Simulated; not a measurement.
Level of theory: DFT PBE, scalar-relativistic, plane waves, PAW. Settings: cutoff 420 eV, Γ-centred meshes spaced at most about 0.3 Å⁻¹, and about 0.25 Å⁻¹ or finer for metals (2π included), Gaussian smearing. No spin polarisation.

The zero of energy is the elements' standard structures at the same level; no fitted shifts are applied.

All energies are static (0 K, no zero-point motion). The k mesh leaves some 4 meV/atom of noise in the energy of each metallic cell. Kohn–Sham gaps at this level usually fall short of measured ones. The zero gap of InAs F-43m may come from the functional, which often closes small gaps. The reference form of As is held partly by dispersion forces, which this level lacks.

The competitors are the elements and 3 reference phases of this chemical system (from databases or known types: AlAs, In3As, InAs), relaxed at the same level; other known phases may be missing.

Q: Propose a crystal containing Al, In and As that lies within 0.1 eV/atom of the hull of database phases or under it, with a gap near 0.9 eV.

A: Al5InAs6, space group P3m1 (No. 156), at -0.425 eV/atom against the elements, with a gap of 0.93 eV on its mesh. Al on its first site has 4 As at 2.49–2.50 Å; around Al on its second site lie 4 As at 2.47–2.50 Å; In is surrounded by 4 As at 2.59–2.67 Å; around As on its first site lie 4 Al at 2.49–2.50 Å; 8 more sites not described.

```
CELL_PARAMETERS angstrom
4.09147 0.00000 0.00000
-2.04574 3.54332 0.00000
0.00000 0.00000 20.21850
ATOMIC_POSITIONS crystal
Al 0.66667 0.33333 0.16682
Al 0.66667 0.33333 0.49337
Al 0.66667 0.33333 0.83988
Al 0.33333 0.66667 0.00340
Al 0.33333 0.66667 0.33026
In 0.33333 0.66667 0.66824
As 0.66667 0.33333 0.28999
As 0.66667 0.33333 0.61569
As 0.66667 0.33333 0.96315
As 0.33333 0.66667 0.12658
As 0.33333 0.66667 0.45344
As 0.33333 0.66667 0.80019
```

The lowest competing mixture:

| phase | space group | source | share of atoms | ΔE_f (eV/atom) |
| --- | --- | --- | --- | --- |
| AlAs | F-43m (No. 216) | COD | 0.8333 | -0.487 |
| InAs | F-43m (No. 216) | Materials Project | 0.1667 | -0.244 |

The candidate lies 21 meV/atom above it (22 meV/atom from unrounded values). The candidate matches no cell in the subsets of the Crystallography Open Database and the Materials Project at hand. That margin is within the range where metastable phases are often made. Whether it is a true minimum wasn't tested by phonons. The answer needn't be unique; the calculation gave this one.
